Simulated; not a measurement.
# LiVS2: the cost of one run

Computed with an electronic-structure code (DFT PBE, scalar-relativistic, plane waves, PAW, unless a step's input says otherwise).

1 further run of the same task is left out (it didn't finish).

## (1) The structure to begin with

It takes space group P-3m1 (No. 164, trigonal). The conventional cell has a = 3.481 Å, b = 3.481 Å, c = 6.049 Å, α = 90.00°, β = 90.00°, γ = 120.00°. Li (site symmetry -3m) is surrounded by 6 S at 2.59 Å. Around V (site symmetry -3m) lie 6 S at 2.44 Å. S (site symmetry 3m) has 3 V at 2.44 Å and 3 Li at 2.59 Å in its first shell of neighbours.

Coordinates:

```
CELL_PARAMETERS angstrom
3.48119 0.00000 0.00000
-1.74060 3.01480 0.00000
0.00000 0.00000 6.04862
ATOMIC_POSITIONS crystal
Li 0.00000 0.00000 0.50000
V 0.00000 0.00000 0.00000
S 0.33333 0.66667 0.77024
S 0.66667 0.33333 0.22976
```

This is candidate A: structure listed in a database for this formula (P-3m1, No. 164).

(A quick probe on a coarse mesh, which set the mesh and smearing, is not shown.)

## (3) Full relaxation (candidate A)

input.yaml reads:

```yaml
crystal:
  lattice:
    - [3.4811916937, 0.0, 0.0]
    - [-1.7405958468, 3.0148004422, 0.0]
    - [0.0, 0.0, 6.048619]
  atoms:
    - { symbol: Li, position: [0.0, 0.0, 0.5] }
    - { symbol: V, position: [0.0, 0.0, 0.0], spin: 1.84 }
    - { symbol: S, position: [0.33333333, 0.66666667, 0.770244] }
    - { symbol: S, position: [0.66666667, 0.33333333, 0.229756] }
basis:
  ecutwfc: 420
kpoints:
  mp_grid: { grid: [18, 18, 8] }
hamiltonian:
  xc: pbe
scf:
  occupations: { method: gaussian, width: 0.1 }
output:
  forces: true
  stress: true
  eigenvalues: true
  populations: true
  write_density: true
  write_potential: true
  elf: true
  volumetric_format: npy
magnetization:
  spin_polarized: true
relax:
  adjacent_minimum: "off"
  f_tol: 0.01
  max_steps: 80
  cell: { stress_tol: 0.05 }
```

Run with:

```bash
> dft run input.yaml --threads 1 --pin off --max-ram 2560MiB --backend cpu --events-out ev --progress --plain --runs-dir out
```

Q: Estimate wall time and peak memory on 1 thread of Arm Neoverse V1, shared host.

About 2.4 min, with a peak of 0.76 GiB.
